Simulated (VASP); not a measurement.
**graphene: binding and level alignment on metals**

Does the doping of graphene follow the work function of the metal under it?

Method: PBE with D3(BJ); plane waves and PAW (C), in the first sound run; inputs show where later runs differ, in VASP 6.6.1.

## Step 1: Starting point

The cell holds 2 atoms: 2 C. Its edges and angles: a = 2.465 Å, b = 2.465 Å, c = 22.000 Å, α = 90.0°, β = 90.0°, γ = 120.0°. Vacuum lies along c.

## Step 2: Relax the free sheet, PBE

The sheet sets the in-plane lattice; the metals are strained to it.

Level: PBE with D3(BJ); plane waves and PAW (C).

File INCAR:

```
SYSTEM = C
PREC = Accurate
ENCUT = 400
EDIFF = 1E-06
NELM = 120
ISMEAR = 0
SIGMA = 0.05
LREAL = Auto
ALGO = Normal
GGA = PE
IVDW = 12
NBANDS = 10
LASPH = .TRUE.
LORBIT = 11
LWAVE = .FALSE.
LCHARG = .FALSE.
KPAR = 16
IBRION = 2
NSW = 40
ISIF = 3
EDIFFG = -0.01
POTIM = 0.4
LATTICE_CONSTRAINTS = .TRUE. .TRUE. .FALSE.
```

File POSCAR:

```
C
1.0
    2.4650000000      0.0000000000      0.0000000000
   -1.2325000000      2.1347526203      0.0000000000
    0.0000000000      0.0000000000     22.0000000000
C
2
Direct
    0.3333333333      0.6666666667      0.5000000000
    0.6666666667      0.3333333333      0.5000000000
```

File KPOINTS:

```
Automatic mesh
0
Gamma
15 15 1
0 0 0
```

The projector-augmented-wave data sets are C (PBE family, release 64).

On the command line:

```
mpirun -np 16 vasp_std
```

Log:

```text
[banner, memory and clock lines left out]
running   16 mpi-ranks, on    1 nodes
[...]
|                                                                             |
|           W    W    AA    RRRRR   N    N  II  N    N   GGGG   !!!           |
|           W    W   A  A   R    R  NN   N  II  NN   N  G    G  !!!           |
|           W    W  A    A  R    R  N N  N  II  N N  N  G       !!!           |
|           W WW W  AAAAAA  RRRRR   N  N N  II  N  N N  G  GGG   !            |
|           WW  WW  A    A  R   R   N   NN  II  N   NN  G    G                |
|           W    W  A    A  R    R  N    N  II  N    N   GGGG   !!!           |
|                                                                             |
|     For optimal performance we recommend to set                             |
|       NCORE = 2 up to number-of-cores-per-socket                            |
|     NCORE specifies how many cores store one orbital (NPAR=cpu/NCORE).      |
|     This setting can greatly improve the performance of VASP for DFT.       |
[...]
N       E                     dE             d eps       ncg     rms          rms(c)
DAV:   1    -0.184638614354E+02    0.25360E-03   -0.94847E-03   590   0.825E-01    0.675E-02
DAV:   2    -0.184638075382E+02    0.53897E-04   -0.11306E-04   634   0.773E-02    0.452E-02
DAV:   3    -0.184637704074E+02    0.37131E-04   -0.50507E-05   640   0.456E-02    0.823E-03
DAV:   4    -0.184637707330E+02   -0.32560E-06   -0.15076E-06   666   0.823E-03
   2 F= -.18641148E+02 E0= -.18640897E+02  d E =0.190115E-03
 trial-energy change:    0.000190  1 .order    0.000190   -0.000456    0.000836
 step:   0.3529(harm=  0.3529)  dis= 0.00000  next Energy=   -18.641418 (dE=-0.804E-04)
[...]
N       E                     dE             d eps       ncg     rms          rms(c)
DAV:   1    -0.184641733969E+02   -0.40299E-03   -0.40068E-03   600   0.534E-01    0.446E-02
DAV:   2    -0.184641511129E+02    0.22284E-04   -0.38963E-05   656   0.470E-02    0.289E-02
DAV:   3    -0.184641369789E+02    0.14134E-04   -0.19906E-05   622   0.287E-02    0.519E-03
DAV:   4    -0.184641376824E+02   -0.70351E-06   -0.57543E-07   618   0.502E-03
   3 F= -.18641419E+02 E0= -.18641168E+02  d E =-.812633E-04
[...]
reached required accuracy - stopping structural energy minimisation
```

It took 9 s on 16 MPI ranks of Intel Xeon 6975P-C (Granite Rapids), shared host; peak memory 3.4 GiB; 91 s of CPU time.

The logs omit lines about the potential files and the build; timing stands in the text.

From OUTCAR (step 2):

```text
 Edisp (eV)   -0.17738

 Edisp (eV)   -0.17728

  Total      -0.00042    -0.00042    -0.28440     0.00000     0.00000    -0.00000
  in kB      -0.00581    -0.00581    -3.94176     0.00000     0.00000    -0.00000
  external pressure =       -1.32 kB  Pullay stress =        0.00 kB

 POSITION                                       TOTAL-FORCE (eV/Angst)
 -----------------------------------------------------------------------------------
     -0.00000      1.42212     11.00000         0.000000     -0.000000      0.000000
      1.23159      0.71106     11.00000        -0.000000      0.000000     -0.000000
 -----------------------------------------------------------------------------------
    total drift:                               -0.000000      0.000000      0.000000

  FREE ENERGIE OF THE ION-ELECTRON SYSTEM (eV)
  ---------------------------------------------------
  free  energy   TOTEN  =       -18.6414190072 eV

  energy  without entropy=      -18.6409175053  energy(sigma->0) =      -18.64116826

 reached required accuracy - stopping structural energy minimisation

[... 3 further parts left out ...]
[key lines of the parts left out:]
E-fermi :  -2.8642
```

Numbers from this step:

```
energy(sigma→0) of the program : -18.6412 eV
volume                         : 115.596 Å³
ionic steps                    : 3
```

## Step 3: Levels of the free sheet, PBE

The free sheet gives its levels against the core potential of C.

Level: PBE with D3(BJ); plane waves and PAW (C).

System, named by how it was started: C (graphene). The cell holds 8 atoms: 8 C. Cell: a = 4.926 Å, b = 4.926 Å, c = 22.000 Å, α = 90.0°, β = 90.0°, γ = 120.0°. It derives from C (graphene), repeated 2×2×1. Vacuum lies along c.

File INCAR:

```
SYSTEM = C
PREC = Normal
ENCUT = 400
EDIFF = 1E-06
NELM = 120
ISMEAR = 0
SIGMA = 0.05
LREAL = .FALSE.
ALGO = Fast
GGA = PE
IVDW = 12
NBANDS = 36
LASPH = .TRUE.
LORBIT = 11
LWAVE = .FALSE.
LCHARG = .FALSE.
KPAR = 8
NCORE = 2
IDIPOL = 3
LDIPOL = .TRUE.
DIPOL = 0.5 0.5 0.5
LVHAR = .TRUE.
LVACPOTAV = .TRUE.
NEDOS = 1500
```

File POSCAR:

```
C
1.0
    4.9263516950      0.0000000000      0.0000000000
   -2.4631758474      4.2663457158      0.0000000000
    0.0000000000      0.0000000000     22.0000000000
C
8
Direct
    0.1666666666      0.3333333334      0.5000000000
    0.1666666667      0.8333333334      0.5000000000
    0.6666666667      0.3333333334      0.5000000000
    0.6666666667      0.8333333334      0.5000000000
    0.3333333334      0.1666666666      0.5000000000
    0.3333333333      0.6666666666      0.5000000000
    0.8333333333      0.1666666666      0.5000000000
    0.8333333333      0.6666666666      0.5000000000
```

File KPOINTS:

```
Automatic mesh
0
Gamma
9 9 1
0 0 0
```

On the command line:

```
mpirun -np 16 vasp_std
```

Log:

```text
[banner, memory and clock lines left out]
running   16 mpi-ranks, on    1 nodes
[...]
LDA part: xc-table for (Slater+PW92), standard interpolation
 POSCAR, INCAR and KPOINTS ok, starting setup
[...]
entering main loop
       N       E                     dE             d eps       ncg     rms          rms(c)
DAV:   1     0.205353568495E+03    0.20535E+03   -0.10076E+04   968   0.521E+02
DAV:   2    -0.454580274852E+02   -0.25081E+03   -0.22364E+03  1344   0.153E+02
DAV:   3    -0.781033533491E+02   -0.32645E+02   -0.32372E+02  1168   0.576E+01
DAV:   4    -0.789387854077E+02   -0.83543E+00   -0.83205E+00  1128   0.115E+01
[...]
RMM:  18    -0.738707908491E+02   -0.46426E-05   -0.74642E-06  1255   0.913E-03    0.197E-03
RMM:  19    -0.738707925237E+02   -0.16747E-05   -0.73372E-07  1052   0.376E-03    0.223E-03
RMM:  20    -0.738707929569E+02   -0.43312E-06   -0.11092E-07   962   0.141E-03
|                                                                             |
|           W    W    AA    RRRRR   N    N  II  N    N   GGGG   !!!           |
|           W    W   A  A   R    R  NN   N  II  NN   N  G    G  !!!           |
|           W    W  A    A  R    R  N N  N  II  N N  N  G       !!!           |
|           W WW W  AAAAAA  RRRRR   N  N N  II  N  N N  G  GGG   !            |
|           WW  WW  A    A  R   R   N   NN  II  N   NN  G    G                |
|           W    W  A    A  R    R  N    N  II  N    N   GGGG   !!!           |
|                                                                             |
|     Did not find any points to average over, which means that no vacuum     |
|     field-free region was found. Please increase the size of  your cell     |
|     in the dimension of the dipole correction to obtain accurate            |
|     workfunction values.                                                    |
|                                                                             |

   1 F= -.74579918E+02 E0= -.74579222E+02  d E =-.139306E-02
```

It took 13 s on 16 MPI ranks; peak memory 3.8 GiB; 2.2 min of CPU time.

Parts of OUTCAR (step 3):

```text
  LATTYP: Found a hexagonal cell.
 ALAT       =     4.9263516950
 C/A-ratio  =     4.4657794169

 Subroutine GETGRP returns: Found 24 space group operations
 (whereof 24 operations were pure point group operations)

The static configuration has the point symmetry D_6h.

 Found     12 irreducible k-points:

   k-points           NKPTS =     12   k-points in BZ     NKDIM =     12   number of bands    NBANDS=     36

   dimension x,y,z NGX =    24 NGY =   24 NGZ =  108
   dimension x,y,z NGXF=    48 NGYF=   48 NGZF=  216

   ENCUT  =  400.0 eV  29.40 Ry    5.42 a.u.   8.03  8.03 35.88*2*pi/ulx,y,z

   NELECT =      32.0000    total number of electrons

 dipolmoment           0.000000      0.000000      0.000000 electrons x Angstroem

 E-fermi :  -2.8669

 k-point     1 :       0.0000    0.0000    0.0000
  band No.  band energies     occupation
    ...
     12      -5.9163      2.00000
     13      -5.9155      2.00000
     14      -5.2358      2.00000
     15      -5.2358      2.00000
     16      -5.2358      2.00000
     17      -1.1854      0.00000
     18      -1.1854      0.00000
     19      -1.1854      0.00000
     20       0.3789      0.00000
     21       1.1032      0.00000
    ...

 k-point     2 :       0.1111   -0.0000    0.0000
  band No.  band energies     occupation
    ...
     12      -6.2132      2.00000
     13      -6.0728      2.00000
     14      -5.6622      2.00000
     15      -5.2878      2.00000
     16      -5.2878      2.00000
     17      -1.0567      0.00000
     18      -1.0567      0.00000
     19      -0.6455      0.00000
     20       0.4782      0.00000
     21       1.2041      0.00000
    ...

 Edisp (eV)   -0.70913

  Total      -0.00056    -0.00056    -1.08561    -0.00000     0.00000     0.00000
  in kB      -0.00193    -0.00193    -3.76167    -0.00000     0.00000     0.00000
  external pressure =       -1.26 kB  Pullay stress =        0.00 kB

  energy-cutoff  :      400.00
  volume of cell :      462.39
      direct lattice vectors                 reciprocal lattice vectors
     4.926351695  0.000000000  0.000000000     0.202989973  0.117196316  0.000000000
    -2.463175847  4.266345716  0.000000000     0.000000000  0.234392632  0.000000000
     0.000000000  0.000000000 22.000000000     0.000000000  0.000000000  0.045454545

 POSITION                                       TOTAL-FORCE (eV/Angst)
 -----------------------------------------------------------------------------------
     -0.00000      1.42212     11.00000         0.000000      0.000000      0.000000
     -1.23159      3.55529     11.00000         0.000000      0.000000     -0.000000
      2.46318      1.42212     11.00000         0.000000      0.000000      0.000000
      1.23159      3.55529     11.00000         0.000000      0.000000     -0.000000
      1.23159      0.71106     11.00000        -0.000000     -0.000000      0.000000
      0.00000      2.84423     11.00000        -0.000000     -0.000000     -0.000000
      3.69476      0.71106     11.00000        -0.000000     -0.000000      0.000000
      2.46318      2.84423     11.00000        -0.000000     -0.000000     -0.000000
 -----------------------------------------------------------------------------------
    total drift:                                0.000000      0.000000      0.000000

  FREE ENERGIE OF THE ION-ELECTRON SYSTEM (eV)
  ---------------------------------------------------
  free  energy   TOTEN  =       -74.5799182559 eV

  energy  without entropy=      -74.5785251952  energy(sigma->0) =      -74.57922173

 vacuum level on the upper side and lower side of the slab         1.360         1.360

 total charge
# of ion       s       p       d       tot
------------------------------------------
    1        0.867   1.794   0.000   2.661
    2        0.867   1.794   0.000   2.661
    3        0.867   1.794   0.000   2.661
    4        0.867   1.794   0.000   2.661
    5        0.867   1.794   0.000   2.661
    6        0.867   1.794   0.000   2.661
    7        0.867   1.794   0.000   2.661
    8        0.867   1.794   0.000   2.661
--------------------------------------------------
tot          6.936  14.349   0.000  21.285

[... 7 further parts left out ...]
```

This run gave:

```
energy(sigma→0) of the program      : -74.5792 eV
work function, upper and lower side : 4.23, 4.23 eV
```

VASP warns that it found no field-free region by its own threshold; the planar potential, read 60 % of the way from the top atom to the cell's edge, stands at 4.23 eV above the Fermi level.

## Step 4: Relax the metal slab, PBE

One member in full, Os: the two lower layers are held.

Level: PBE with D3(BJ); plane waves and PAW (Os).

System, named by how it was started: Os slab. The cell holds 12 atoms: 12 Os. Cell: a = 4.926 Å, b = 4.926 Å, c = 26.290 Å, α = 90.0°, β = 90.0°, γ = 120.0°. It derives from Os. Vacuum lies along c.

File INCAR:

```
SYSTEM = Os
PREC = Normal
ENCUT = 400
EDIFF = 1E-05
NELM = 120
ISMEAR = 1
SIGMA = 0.1
LREAL = Auto
ALGO = Fast
GGA = PE
IVDW = 12
NBANDS = 60
LASPH = .TRUE.
LORBIT = 11
LWAVE = .FALSE.
LCHARG = .FALSE.
KPAR = 4
IBRION = 2
NSW = 30
ISIF = 2
EDIFFG = -0.03
POTIM = 0.4
MAXMIX = 40
IDIPOL = 3
LDIPOL = .TRUE.
DIPOL = 0.5 0.5 0.424
```

File POSCAR:

```
Os
1.0
    4.9263516950      0.0000000000      0.0000000000
   -2.4631758470      4.2663457160      0.0000000000
    0.0000000000      0.0000000000     26.2904568410
Os
12
Selective dynamics
Direct
    0.0000000000      0.0000000000      0.3042929250  F F F
    0.3333330000      0.6666670000      0.3042929250  F F F
    0.6666670000      0.3333330000      0.3042929250  F F F
    0.3333333330      0.3333333330      0.3840488210  F F F
    0.6666663330      0.0000003330      0.3840488210  F F F
    0.0000003330      0.6666663330      0.3840488210  F F F
    0.0000000000      0.0000000000      0.4638047170  T T T
    0.3333330000      0.6666670000      0.4638047170  T T T
    0.6666670000      0.3333330000      0.4638047170  T T T
    0.3333333330      0.3333333330      0.5435606130  T T T
    0.6666663330      0.0000003330      0.5435606130  T T T
    0.0000003330      0.6666663330      0.5435606130  T T T
```

File KPOINTS:

```
Automatic mesh
0
Gamma
6 6 1
0 0 0
```

Potentials, in the order of the species: Os (PBE family, release 64).

On the command line:

```
mpirun -np 4 vasp_std
```

Log:

```text
[banner, memory and clock lines left out]
running    4 mpi-ranks, on    1 nodes
[...]
LDA part: xc-table for (Slater+PW92), standard interpolation
 POSCAR, INCAR and KPOINTS ok, starting setup
[...]
entering main loop
       N       E                     dE             d eps       ncg     rms          rms(c)
DAV:   1     0.607847221112E+03    0.60785E+03   -0.33179E+04   840   0.107E+03
DAV:   2    -0.552597190297E+02   -0.66311E+03   -0.61126E+03  1072   0.348E+02
DAV:   3    -0.129782688780E+03   -0.74523E+02   -0.71116E+02  1048   0.104E+02
DAV:   4    -0.134790942631E+03   -0.50083E+01   -0.48534E+01  1324   0.247E+01
[...]
RMM:  22    -0.125930733060E+03   -0.75465E-04   -0.11074E-05   518   0.976E-03    0.369E-03
RMM:  23    -0.125930759170E+03   -0.26111E-04   -0.57263E-06   503   0.996E-03    0.370E-03
RMM:  24    -0.125930768111E+03   -0.89402E-05   -0.38832E-06   500   0.104E-02
   1 F= -.13119305E+03 E0= -.13119703E+03  d E =-.131193E+03
[... from here on, the cycles between the ionic steps are left out ...]
   2 F= -.13125333E+03 E0= -.13125664E+03  d E =-.602779E-01
   3 F= -.13125456E+03 E0= -.13125784E+03  d E =-.615025E-01
   4 F= -.13125454E+03 E0= -.13125782E+03  d E =-.614879E-01
   5 F= -.13125547E+03 E0= -.13125879E+03  d E =-.928927E-03
   6 F= -.13125675E+03 E0= -.13126017E+03  d E =-.220787E-02
   7 F= -.13125674E+03 E0= -.13126017E+03  d E =-.219946E-02
   8 F= -.13125675E+03 E0= -.13126018E+03  d E =-.221114E-02
   9 F= -.13125669E+03 E0= -.13126013E+03  d E =0.659592E-04
  10 F= -.13125682E+03 E0= -.13126025E+03  d E =-.654489E-04
[...]
reached required accuracy - stopping structural energy minimisation
```

Elapsed: 2 min, on 4 MPI ranks; peak memory 1.5 GiB; 6.3 min of CPU time.

Parts of OUTCAR (step 4):

```text
 Edisp (eV)   -5.27457

 Edisp (eV)   -5.27461

  Total     -40.97315   -40.97315    -4.94847    -0.00000     0.00000    -0.00000
  in kB    -118.80381  -118.80381   -14.34834    -0.00000     0.00000    -0.00000
  external pressure =      -83.99 kB  Pullay stress =        0.00 kB

 POSITION                                       TOTAL-FORCE (eV/Angst)
 -----------------------------------------------------------------------------------
      0.00000      0.00000      8.00000         0.000000     -0.000000      0.737707
     -0.00000      2.84423      8.00000        -0.000000     -0.000000      0.737707
      2.46318      1.42211      8.00000        -0.000000     -0.000000      0.737707
      0.82106      1.42212     10.09682         0.000000      0.000000     -0.737579
      3.28423      0.00000     10.09682         0.000000      0.000000     -0.737579
     -1.64211      2.84423     10.09682        -0.000000     -0.000000     -0.737579
     -0.00000      0.00000     12.21130        -0.000000     -0.000000     -0.003896
     -0.00000      2.84423     12.21130         0.000000     -0.000000     -0.003896
      2.46318      1.42211     12.21130         0.000000      0.000000     -0.003896
      0.82106      1.42212     14.25347         0.000000      0.000000      0.003768
      3.28423      0.00000     14.25347        -0.000000     -0.000000      0.003768
     -1.64211      2.84423     14.25347        -0.000000     -0.000000      0.003768
 -----------------------------------------------------------------------------------
    total drift:                                0.000000      0.000001      0.066947

  FREE ENERGIE OF THE ION-ELECTRON SYSTEM (eV)
  ---------------------------------------------------
  free  energy   TOTEN  =      -131.2568184240 eV

  energy  without entropy=     -131.2671080045  energy(sigma->0) =     -131.26024828

[... 1 part as in an earlier step ...]

[... 3 further parts left out ...]
[key lines of the parts left out:]
E-fermi :  -0.7140
```

Numbers from this step:

| Property | Result |
| --- | --- |
| energy(sigma→0) of the program | -131.2602 eV |
| ionic steps | 10 |

(Part 1 of 3 ends here.)

[Lines on the potential files, build, host, timing and source positions are cut from VASP's logs without a mark.]

[Logs are printed without paths, hosts, clocks, repeated set-up lines and the standing remarks that a program may print on its own settings, such as how far it seeks lower states.]

[Hosts, paths, dates, database ids (printed as entryN), source tags and the programs' standing remarks are cut or masked in the printed files.]

[In band tables of VASP the shares of atoms and orbitals are scaled to a sum of 1 inside the atoms' spheres.]
